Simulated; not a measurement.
Theory: DFT PBE, scalar-relativistic, plane waves, PAW. Settings: cutoff 420 eV, Γ-centred meshes spaced at most about 0.3 Å⁻¹, and about 0.25 Å⁻¹ or finer for metals (2π included), Gaussian smearing. Spin is collinear in cells that carry moments; the others ran without spin or lost their moments.

Each guess is relaxed in cell and atoms at zero pressure, on a coarse mesh first where it starts far from rest and then on a converged one. The steps can't lower the symmetry of the start, but it can rise. Energies are static (0 K, no zero-point motion).

Two unrelaxed guesses for ZrNbSe3:

A.

```
Zr Nb Se
1.0
     6.41881    0.00000    0.00000
     0.00000    6.41881    0.00000
     0.00000    0.00000    5.62112
Zr Nb Se
2 2 6
Direct
  0.50000 0.50000 0.00000
  0.00000 0.00000 0.00000
  0.50000 0.00000 0.26830
  0.00000 0.50000 0.73170
  0.25000 0.25000 0.50000
  0.25000 0.75000 0.50000
  0.75000 0.75000 0.50000
  0.75000 0.25000 0.50000
  0.50000 0.00000 0.82128
  0.00000 0.50000 0.17872
```

B.

```
Zr Nb Se
1.0
     4.63198    0.00000    0.00000
     0.00000    4.63198    0.00000
     0.00000    0.00000    4.63198
Zr Nb Se
1 1 3
Direct
  0.50000 0.50000 0.50000
  0.00000 0.00000 0.00000
  0.50000 0.50000 0.00000
  0.00000 0.50000 0.50000
  0.50000 0.00000 0.50000
```

Question: Where do they end, and which end is lower?

Answer: A ends lower, by 177 meV/atom. A: P4/nmm at 23.2 Å³/atom → P4/nmm at 22.8 Å³/atom; B: Pm-3m at 19.9 Å³/atom → Pm-3m (cubic perovskite type) at 27.2 Å³/atom. Counting Se atoms around Nb and Zr (those within 1.25 times the shortest such distance or 1.15 times the sum of covalent radii, 1.27 where that leaves under three; the shortest distance is added where it exceeds 1.18 times the sum of covalent radii), the end of A has Zr 4, Nb 5 and the end of B has Zr 6, Nb 12 from 3.6 Å. End of A. Conventional cell: a = 5.785 Å, c = 6.824 Å. Zr has 4 Se at 2.94 Å and 4 Nb at 3.54 Å; Nb has 5 Se at 2.46–2.57 Å and 4 Zr at 3.54 Å; Se on a site of symmetry 2/m is surrounded by 2 Nb at 2.46 Å and 4 Se at 2.89 Å; 1 more site not described. End of B. Conventional cell: a = 5.143 Å. Zr is surrounded by 6 Se at 2.57 Å; around Nb lie 12 Se at 3.64 Å; Se is surrounded by 2 Zr at 2.57 Å, 4 Nb at 3.64 Å and 8 Se at 3.64 Å.

Ends held by symmetry can be saddle points. Neither end is the lowest form computed: that has space group P-6m2 (No. 187) and lies 0.58 eV/atom below the better end. Another magnetic order may lie lower. Some structure types and database cells were kept out of the candidates from the start, so a known form may be missing.
